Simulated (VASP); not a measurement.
Runs of VASP 6.6.1 on HoTe. Symmetry: F-43m, No. 216, cubic system. The conventional cell has a = 6.711 Å, b = 6.711 Å, c = 6.711 Å, α = 90.00°, β = 90.00°, γ = 90.00°. Ho (site symmetry -43m) has 4 Te at 2.91 Å as nearest neighbours. Te (site symmetry -43m) has 4 Ho at 2.91 Å as nearest neighbours. The cell comes from a database or a generator and needn't be the stable form of this composition.

```tsv
level	spin	U	gap on the mesh (eV)	pressure (GPa)	moment (μB)
PBE	collinear, ferromagnetic start	-	none	5.8	3.67
LDA+U	collinear, random start	Ho f U = 7 eV	0.47	4.9	3.00
PBE	collinear, random start	-	none	5.8	3.67
PBE+U	collinear, random start	Ho f U = 3 eV	none	(a)	3.29
LDA+U	collinear, ferromagnetic start	Ho f U = 2 eV	none	2.7	3.29
```

Alike in all rows: task single point; potentials or basis VASP PAW PBE potentials, release 64 (Ho, Te); cell as given; k mesh 5 × 5 × 5; cutoff (eV) 520; smearing gaussian 0.05 eV.

Question: Estimate the missing entries.

Answer: (a) 5.5.

Caveats: the magnetic or orbital state may not be the lowest; spin-orbit coupling is left out, which moves the levels of the heavy elements; without U or exact exchange the f levels are misplaced, which can close gaps and shift moments and volumes (some runs); the PAW data sets were made with another functional, which shifts forces and pressure a little (some runs); an odd mesh through Γ misses points on the zone boundary, where band edges often lie (some runs).

A k mesh can miss the band edges, and the runs leave out spin-orbit coupling on Ho, Te.

A gap of «none» marks a metal or a gap under the smearing width.

Not every run made on this cell is shown here.

Wall times with 2 atoms in the input: PBE single point (2 runs), 39 to 43 s each on one MPI rank of Intel Xeon 6975P-C (Granite Rapids); PBE+U single point, 66 s on one MPI rank of Intel Xeon 6975P-C (Granite Rapids); LDA+U single point (2 runs), 2.3 to 2.6 min each on one MPI rank of Intel Xeon Platinum 8375C (Ice Lake). Launch command: `mpirun -np 1 vasp_std > vasp.out`. The times give a sense of scale, and aren't a controlled comparison. The hosts were shared with other jobs.
